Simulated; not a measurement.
Input

```yaml
crystal:
  lattice:
    - [2.7235595794, 0.0, 0.0]
    - [-1.3617797897, 2.3586717845, 0.0]
    - [0.0, 0.0, 4.2890849607]
  atoms:
    - { symbol: Ru, position: [0.3333333333, 0.6666666667, 0.25] }
    - { symbol: Ru, position: [0.6666666667, 0.3333333333, 0.75] }
hamiltonian:
  xc: pbe
  pseudopotentials:
    kind: paw
    paw:
      Ru: "pseudopotentials/Ru.paw"
basis:
  ecutwfc: 420
  fft_grid_basis: typed
kpoints:
  mp_grid: { grid: [13, 13, 7], shift: [0, 0, 0] }
magnetization:
  spin_polarized: false
scf:
  occupations: { method: gaussian, width: 0.6 }
  lower_state_search: "off"
output:
  stress: true
```

Output

```
band count auto-derived: 21 (N_el = 32.0; filled up to band 16; 20 by the electrons, moments and atoms)
Engine: dft, x86_64-unknown-linux-gnu
Pseudopotentials: kind: paw
Pseudopotential: Ru, paw, valence charge 16, recommended cutoff 420 eV (normal) 
Functional definition: PBE
  parameter kappa = 0.804
  parameter beta = 0.06672455060314922
  exchange = pbe_x(kappa = kappa, mu = beta*pi^2/3)
  correlation = pbe_c(beta = beta)
Crystal: 2 atoms, lattice volume = 27.553 Å³
Basis set: ecut = 420 eV, 537 PW (Γ)
Bands: 21, of which v1, the nominal top of the filled ones, is band 16 counted from 1 (15 counted from 0)
Symmetry: 24 space group operations
Space group: P63/mmc (ITA 194), of the structure as read, at distance tolerance 3.0e-5 Å
k-points: 84 of 1183
Non-local potential: Ru, projectors of the file, l = 0: 3, l = 1: 2, l = 2: 2, l = 3: 1
PAW form: soft (Blöchl's): semilocal exchange-correlation on the pseudo side does not see the compensation charge
PAW one-centre angular grid: Ru, 590 points (default); XC on 64 Gauss nodes
Initial density: superposition of atomic densities (neutral atoms: chi_scale 0, normalization atom), corrected by the library's trained network
Initial wavefunctions: pseudopotential atomic-orbital guess
Functional: x = pbe(κ = 0.804, μ = 0.2195149727645171), c = pbe(β = 0.06672455060314922)
SCF iter   1: F=—  HF=-11757.527366 eV  |F-HF|=—  |Δ(HF+E_count)|=         —  Δρ=6.34e-3  dr2=2.30e-3  ethr=1.77e-3  ⟨swp⟩=4.8  Hψ=6873  notcnv=0
SCF iter   2: F=—  HF=-11757.529702 eV  |F-HF|=—  |Δ(HF+E_count)|=   2.34e-3  Δρ=3.75e-3  dr2=8.42e-4  ethr=7.18e-6  ⟨swp⟩=2.0  Hψ=3442  notcnv=0
SCF iter   3: F=—  HF=-11757.530821 eV  |F-HF|=—  |Δ(HF+E_count)|=   1.12e-3  Δρ=2.59e-4  dr2=3.01e-6  ethr=2.63e-6  ⟨swp⟩=2.0  Hψ=2398  notcnv=0
SCF iter   4: F=—  HF=-11757.530822 eV  |F-HF|=—  |Δ(HF+E_count)|=   1.35e-6  Δρ=9.86e-5  dr2=3.88e-7  ethr=9.40e-9  ⟨swp⟩=2.0  Hψ=3059  notcnv=0
iter 5 did not close the SCF: its close was put off for the readings that it lacked (scf_convergence_deferred on its scf_iter line)
SCF iter   5: F=-11757.530823 eV  HF=-11757.530823 eV  |F-HF|=1.78e-8  |Δ(HF+E_count)|=   5.87e-7  Δρ=1.68e-5  dr2=2.84e-8  ethr=1.21e-9  ⟨swp⟩=3.0  Hψ=3112  notcnv=0
SCF iter   6: F=-11757.530823 eV  HF=-11757.530823 eV  |F-HF|=8.91e-11  |Δ(HF+E_count)|=   5.54e-9  Δρ=2.90e-6  dr2=8.43e-10  ethr=8.87e-11  ⟨swp⟩=2.0  Hψ=6458  notcnv=0
SCF 1 converged in 6 iterations: F = -11757.530823 eV  dr2 = 8.43e-10
SCF converged after 6 iterations
Free energy (F): -11757.530823 eV
Harris-Foulkes:  -11757.530823 eV  (|F-HF|=8.91e-11)
Internal energy: -11757.206230 eV  (E = F + TS)
E sigma→0 (E₀):  -11757.368527 eV
Entropy (-TS):   -0.324593 eV (-162.296 meV/atom)
Fermi energy:    23.126207 eV
--- Per-component energies (eV) ---
  E_band       = -117.589048
  E_kinetic    = 1027.902372
  E_local      = -2546.862747  (includes V_loc(G=0)·N_el)
  E_nonlocal   = 686.080271
  E_hartree    = 818.406078
  E_xc         = -380.987265
  E_vxc        = -478.309006  (∫ρ·V_xc dr)
  E_paw        = -6921.394479  (= ΣΔE_a)
  E_vpaw       = -443.210549  (= ΣTr[D̂ρ^β])
  E_aug_tail   = -0.000379  (compensation charges beyond the density's cutoff)
  E_ewald      = -4440.350081
  E_smearing   = -0.324593  (= −TS)
  E_closure    = -0.000000  (closes the sum)
  Σ components = -11757.530823   (vs F -11757.530823, Δ=0.00e0)
--- Stress (GPa, compression-positive) ---
        0.798921       0.000000      -0.000000
        0.000000       0.798921       0.000000
       -0.000000       0.000000       2.165072
  P = ⅓ Tr σ = 1.2543 GPa (12.543 kbar)
```

Command:

```sh
dft run input.yaml --threads 1 --pin off --max-ram 3584MiB --backend cpu --events-out ev --progress --plain --runs-dir out
```

On 1 thread of Intel(R) Xeon(R) Platinum 8259CL CPU @ 2.50GHz (Skylake/Cascade Lake) (shared host) this took about 3.1 s of wall time and 3.1 s of CPU time.
